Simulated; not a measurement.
# A strain series on LuP (zincblende): isotropic on every length

Zincblende LuP, relaxed with r2SCAN, then strained (isotropic on every length; changes of length per length, axes as in the cell below) with the atoms relaxed again within the symmetry that is left. Space group F-43m (No. 216), cubic; conventional cell a = 6.137 Å, 28.90 Å³ an atom. Lu is surrounded by 4 P at 2.66 Å; P is surrounded by 4 Lu at 2.66 Å. Simulation only: spin-unpolarised, and no claim that this is the phase found in nature.

```yaml
crystal:
  lattice:
    - [0.00000, 3.06875, 3.06875]
    - [3.06875, 0.00000, 3.06875]
    - [3.06875, 3.06875, 0.00000]
  atoms:
    - { symbol: Lu, position: [0.00000, 0.00000, 0.00000] }
    - { symbol: P, position: [0.25000, 0.25000, 0.25000] }
```

Gaps are the least over each mesh (PBE 8×8×8, r2SCAN 8×8×8, HSE06 6×6×6 when unstrained) and the special points, which keep their unstrained names; stress is the change from the unstrained cell, compression positive.

```
strain (%)  gap, PBE (eV)  gap, r2SCAN (eV)  gap, HSE06 (eV)  edges, HSE06  mean stress, r2SCAN (GPa)  energy rise, r2SCAN (meV/atom)
     -0.33          1.662             1.970            2.421             X                      +0.64                             0.5
       0.0          1.677             1.984            2.436             X                       0.00                             0.0
      +1.5          1.738             2.042            2.496             X                      -2.61                            11.2
     +4.46          1.832             2.130            2.586             X                      -6.50                            91.2
     +5.93          1.867             2.161            2.618             X                      -7.93                           155.0
```

Between zero and the nearest strains the slope of the HSE06 gap against strain is +0.045 eV per percent for negative and +0.040 for positive strain.

Spin-orbit coupling is left out.

The meshes of the hybrids are coarse, so their gaps aren't converged to the digits shown.

Wall times with 2 atoms in the input: PBE single point (5 runs), 1.3 to 3.4 s each; r2SCAN single point (5 runs), 3.2 to 7.5 s each; HSE06 single point (5 runs), 37 to 96 s each. They ran on 2 to 4 threads of Arm Neoverse N1 (where recorded). Launch command of the longest: `dft run input.yaml --threads 4 --pin off --max-ram 3686MiB --backend cpu --events-out ev --progress --plain --runs-dir out`. This isn't a like-for-like benchmark. Some hosts were shared, so the times are rough. The program was a development build.
